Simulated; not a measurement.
Free-standing sheet of LuSeI, relaxed with PBE+D3(BJ):

```
CELL_PARAMETERS angstrom
4.09755 0.00000 0.00000
-2.04877 3.54858 0.00000
0.00000 0.00000 32.00000
ATOMIC_POSITIONS crystal
Lu 0.00000 0.00000 0.50753
Se 0.33333 0.66667 0.54864
I 0.66667 0.33333 0.44383
```

All runs: unnamed code, plane waves and PAW. First level: PBE+D3(BJ), scalar-relativistic. Plane waves to 420 eV, a k mesh through Γ of 6×6×1 on the computed 3-atom cell and Gaussian smearing (0.02 eV); no spin polarisation. The sheet is isolated along c (Coulomb cut-off).

| Item | Value |
| --- | --- |
| Band gap on the sampled k points | 2.84 eV |
| Least direct gap | 3.43 eV |
| Ionisation potential from the Kohn-Sham band edge | 6.74 eV (top face), 5.76 eV (bottom face) |
| Electron affinity from the Kohn-Sham band edge | 3.90 eV (top face), 2.92 eV (bottom face) |

Problem. What does PBE+D3(BJ) with spin-orbit coupling give at the same atoms (6×6×1 mesh, 420 eV)?

Solution. Band gap on the sampled k points 2.55 eV; least direct gap 3.30 eV; ionisation potential from the Kohn-Sham band edge 6.45 eV (top face), 5.46 eV (bottom face); electron affinity from the Kohn-Sham band edge 3.90 eV (top face), 2.91 eV (bottom face).

The sheet is a generated trial structure of the 1T type, which may not exist.

Spin-orbit coupling narrows the gap by 0.28 eV: against the vacuum the valence top moves by +0.28 eV and the conduction bottom by 0.00 eV.

Wall-clock times with 3 atoms in the input: PBE+D3(BJ) single point, 30 s; PBE+D3(BJ) single point with spin-orbit coupling, 2.1 min. They ran on 4 threads of Arm Neoverse V1. Launch command: `dft run input.yaml --threads 4 --pin off --max-ram 10240MiB --backend cpu --events-out ev --progress --plain --runs-dir out`. The times give a sense of scale, and aren't a controlled comparison. The hosts were shared with other jobs. The program was a development build.
